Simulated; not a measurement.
Theory: DFT PBE, scalar-relativistic, plane waves, PAW. Settings: cutoff 420 eV, Γ-centred meshes spaced at most about 0.3 Å⁻¹, and about 0.25 Å⁻¹ or finer for metals (2π included), Gaussian smearing. No spin polarisation.

These are static total energies at zero pressure.

Question: Which of these relaxed structures of ZrC is the lowest in energy?
1.

```
CELL_PARAMETERS angstrom
0.00000 2.35432 2.35432
2.35432 0.00000 2.35432
2.35432 2.35432 0.00000
ATOMIC_POSITIONS crystal
Zr 0.50000 0.50000 0.50000
C 0.00000 0.00000 0.00000
```

2.

```
CELL_PARAMETERS angstrom
3.37576 0.00000 0.00000
-1.68788 2.92349 0.00000
0.00000 0.00000 5.28230
ATOMIC_POSITIONS crystal
Zr 0.33333 0.66667 0.25000
Zr 0.66667 0.33333 0.75000
C 0.00000 0.00000 0.00000
C 0.00000 0.00000 0.50000
```

Answer: 1. The other, cell 2, lies 168 meV/atom higher. Forms: cell 1 rock salt type, Fm-3m; cell 2 anti-nickel arsenide type, P6_3/mmc. Counting C atoms around Zr (those within 1.25 times the shortest such distance or 1.15 times the sum of covalent radii, 1.27 where that leaves under three): cell 1 has Zr 6; cell 2 has Zr 6. Origin: cell 1, reached from a measured cell (COD), among other starts; cell 2, reached from a Materials Project cell, among other starts. Shaken at random and relaxed again, cell 1 came back.

Cells without such a test can be saddle points. Some structure types and database cells were kept out of the candidates from the start, so a known form may be missing.
